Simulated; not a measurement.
Mo, diamond: geometry optimisation

The calculation used DFT, LDA (PW92), plane waves (420 eV) with PAW, scalar-relativistic. The PAW files were generated under PBE, with cores re-solved for the functional.

k-point mesh 10×10×10, Fermi-Dirac smearing 0.1 eV, no spin polarisation. Cell and atoms relax.

Starting structure:

```yaml
crystal:
  lattice:
    - [0.00000, 2.76083, 2.76083]
    - [2.76083, 0.00000, 2.76083]
    - [2.76083, 2.76083, 0.00000]
  atoms:
    - { symbol: Mo, position: [0.12500, 0.12500, 0.12500] }
    - { symbol: Mo, position: [0.87500, 0.87500, 0.87500] }
```

Problem. What cell does the relaxation end in?

Solution. Fd-3m with a = 5.570 Å; 21.60 Å³ per atom against 21.04 at the start (2.6 %).

Problem. How much energy does the relaxation gain?

Solution. 5.7 meV per atom.

Run time: the run behind this (2 atoms in its input) took 4.1 s on 2 threads of Intel Xeon Platinum 8488C (Sapphire Rapids). The host was shared with other jobs. The program was a development build.
